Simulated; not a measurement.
These are results of DFT PBE, scalar-relativistic, plane waves, PAW, and for the lanthanide a 4f-in-core norm-conserving potential, in the program, not measurements. Settings: cutoff 660 eV, Γ-centred meshes spaced at most about 0.3 Å⁻¹, and about 0.25 Å⁻¹ or finer for metals (2π included), Gaussian smearing. No spin polarisation.

Each guess is relaxed in cell and atoms at zero pressure, on a coarse mesh first where it starts far from rest and then on a converged one. The steps can't lower the symmetry of the start, but it can rise. Energies are static (0 K, no zero-point motion).

Two unrelaxed guesses for PrGa2Sb3:

A.

```
Pr Ga Sb
1.0
    -3.11404    3.11404    4.31131
     3.11404   -3.11404    4.31131
     3.11404    3.11404   -4.31131
Pr Ga Sb
1 2 3
Direct
  0.50000 0.50000 0.00000
  0.50000 0.00000 0.50000
  0.00000 0.50000 0.50000
  0.75000 0.25000 0.50000
  0.25000 0.75000 0.50000
  0.00000 0.00000 0.00000
```

B.

```
Pr Ga Sb
1.0
     4.12610    0.00000    0.00000
     0.00000    4.12610    0.00000
     0.00000    0.00000    9.10697
Pr Ga Sb
1 2 3
Cartesian
  0.0000 0.0000 0.0000
  0.0000 2.0631 6.7073
  2.0631 0.0000 2.3997
  2.0631 2.0631 0.0000
  0.0000 2.0631 3.4925
  2.0631 0.0000 5.6144
```

Task: Which guess leads to the lower structure, and by how much?

Result: B ends lower, by 0.48 eV/atom. A: I4/mmm at 27.9 Å³/atom → I4/mmm at 30.8 Å³/atom; B: P-4m2 at 25.8 Å³/atom → P-4m2 at 26.5 Å³/atom. Counting Sb atoms around Ga and Pr (those within 1.25 times the shortest such distance or 1.15 times the sum of covalent radii; a plus sign parts nearer from farther groups), the end of A has Pr 12, Ga 2+2 and the end of B has Pr 8, Ga 1+6. End of A. Conventional cell: a = 5.885 Å, c = 10.680 Å. Pr is surrounded by 4 Ga at 2.94 Å and 12 Sb at 3.97–4.16 Å; Ga is surrounded by 2 Sb at 2.67 Å, 2 Pr at 2.94 Å and 2 Sb at 2.94 Å; around Sb on a site of symmetry -4m2 lie 2 Ga at 2.67 Å; 1 more site not described. End of B. Conventional cell: a = 4.515 Å, c = 7.790 Å. Pr is surrounded by 8 Sb at 3.19–3.38 Å and 4 Ga at 3.34 Å; Ga has 1 Sb at 2.81 Å, 6 Sb at 3.19–3.34 Å and 2 Pr at 3.34 Å; around Sb on a site of symmetry -4m2 lie 4 Pr at 3.19 Å, 4 Ga at 3.34 Å and 4 Sb at 3.38 Å; 1 more site not described.

Ends held by symmetry can be saddle points. Spin–orbit coupling, which can matter for Sb, is left out.

The lanthanide is trivalent by construction, without f bands, f moments or other valences.
